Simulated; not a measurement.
## LaGeOs single point

input.yaml

```yaml
crystal:
  lattice:
    - [0.0, 4.164723, 0.0]
    - [5.657687, -2.082362, 0.0]
    - [-1.28892, 2.082362, -5.677049]
  atoms:
    - { symbol: Os, position: [0.19929, 0.80653, 0.40795] }
    - { symbol: Os, position: [0.80071, 0.19347, 0.59205] }
    - { symbol: La, position: [0.4405, 0.65864, 0.77764] }
    - { symbol: La, position: [0.5595, 0.34136, 0.22236] }
    - { symbol: Ge, position: [0.15497, 0.11527, 0.80533] }
    - { symbol: Ge, position: [0.84503, 0.88473, 0.19467] }
  symmetry: { tolerance: 0.0003 }
kpoints:
  mp_grid: { grid: [6, 6, 6], shift: [0, 0, 0] }
  band_path:
    path:
      - [0.0, 0.0, 0.0]
      - [0.60784588, -0.30392294, 0.30392294]
      - [0.39215412, -0.69607706, 0.69607706]
      - [0.0, -0.5, 0.5]
      - [0.0, 0.0, 0.0]
      - [0.0, -0.5, 0.0]
      - [0.49604727, -0.74802364, 0.24802364]
      - [0.50395273, -0.25197636, -0.24802364]
      - [0.0, 0.0, -0.5]
      - [0.0, 0.0, 0.0]
      - [0.5, -0.5, 0.0]
    npoints: 6
magnetization:
  spin_polarized: false
scf:
  occupations: { method: fermi_dirac }
  lower_state_search: "off"
  max_iter: 200
hamiltonian:
  pseudopotentials: { kind: paw }
  xc: r2scan
basis:
  ecutwfc: 500
  fft_grid_basis: typed
output:
  forces: true
  stress: true
  eigenvalues: true
  bader: true
  populations: true
  elf: true
  write_potential: true
  volumetric_format: npy
  dos:
    e_range: [-12, 8]
    de: 0.05
    projected: { site_lists: { Ge: [Ge], La: [La], Os: [Os] } }
checkpoint:
  read: saved_state
```

The saved state is an earlier solution for the same cell, perhaps on another mesh. 

Parts of the output:

```
SCF iter   1: F=-43932.1287 eV  Δρ=1.11e-3  dr2=1.99e-3  dr2_τ=1.08e-3
SCF iter   2: F=-43932.1302 eV  Δρ=5.34e-4  dr2=2.58e-4  dr2_τ=1.67e-4
SCF iter   3: F=-43932.1303 eV  Δρ=2.99e-4  dr2=1.11e-4  dr2_τ=2.08e-5
SCF iter   4: F=-43932.1303 eV  Δρ=6.56e-5  dr2=5.77e-6  dr2_τ=7.26e-7
SCF iter   5: F=-43932.1303 eV  Δρ=2.31e-5  dr2=8.08e-7  dr2_τ=3.95e-8
SCF iter   6: F=-43932.1303 eV  Δρ=8.72e-6  dr2=1.54e-7  dr2_τ=7.08e-9
SCF iter   7: F=-43932.1303 eV  Δρ=3.52e-6  dr2=4.15e-8  dr2_τ=1.77e-9
Free energy (F): -43932.1303 eV
Harris-Foulkes:  -43932.1303 eV  (|F-HF|=9.44e-9)
Internal energy: -43931.9923 eV  (E = F + TS)
E sigma→0 (E₀):  -43932.0613 eV
Entropy (-TS):   -0.1380 eV (-23.003 meV/atom)
Fermi energy:    14.2097 eV
--- Per-component energies (eV) ---
  E_band       = -661.5519
  E_kinetic    = 1736.0044
  E_local      = -8517.8596  (includes V_loc(G=0)·N_el)
  E_nonlocal   = 1025.6792
  E_hartree    = 3664.5132
  E_xc         = -907.6279
  E_vxc        = -1084.2792  (∫ρ·V_xc dr)
  E_paw        = -33022.3827  (= ΣΔE_a)
  E_vpaw       = -1211.3697  (= ΣTr[D̂ρ^β])
  E_aug_tail   = -0.0003  (compensation charges beyond the density's cutoff)
  E_vtau       = 61.2541  (kinetic-family band-sum trace: ∫τ·v_τ [+ j·A + Jᵃ·Aᵃ] dr)
  E_ewald      = -7907.5140
  E_core_change = -2.8045  (= ΣΔE_core)
  E_smearing   = -0.1380  (= −TS)
--- Forces (eV/Å), atoms counted from 1 ---
  atom   1  Os     0.5789     0.0000     0.0274
  atom   2  Os    -0.5789     0.0000    -0.0274
  atom   3  La     0.1253     0.0000    -0.3227
  atom   4  La    -0.1253     0.0000     0.3227
  atom   5  Ge     0.0005     0.0000     1.1029
  atom   6  Ge    -0.0005     0.0000    -1.1029
--- Stress (GPa, compression-positive) ---
       -5.1095       0.0000      -1.4464
        0.0000      -5.1748       0.0000
       -1.4464       0.0000      -2.8240
  P = ⅓ Tr σ = -4.3694 GPa (-43.694 kbar)
--- Löwdin populations: 6 sites ---
  site symbol       q [e]
     0     Os     15.7613
     1     Os     15.7613
     2     La     10.8320
     3     La     10.8320
     4     Ge     14.2483
     5     Ge     14.2483
  spilling = 0.0039 (of n_electrons = 82.0000)
--- Bader charges: 6 sites ---
  site symbol  charge [e]  shift [e]
     0     Os     -1.0866     0.0016
     1     Os     -1.0866     0.0016
     2     La      1.4514     0.0000
     3     La      1.4514     0.0000
     4     Ge     -0.3647     0.0016
     5     Ge     -0.3648     0.0016
```

Origin: a known structure type with other elements, at an estimated volume, so it need not be a known compound. Caveats: f levels without a U or exact exchange are poorly placed.

Run time: the run behind this (6 atoms in its input) took 3.3 min on one thread (processor not recorded). The program was a development build.
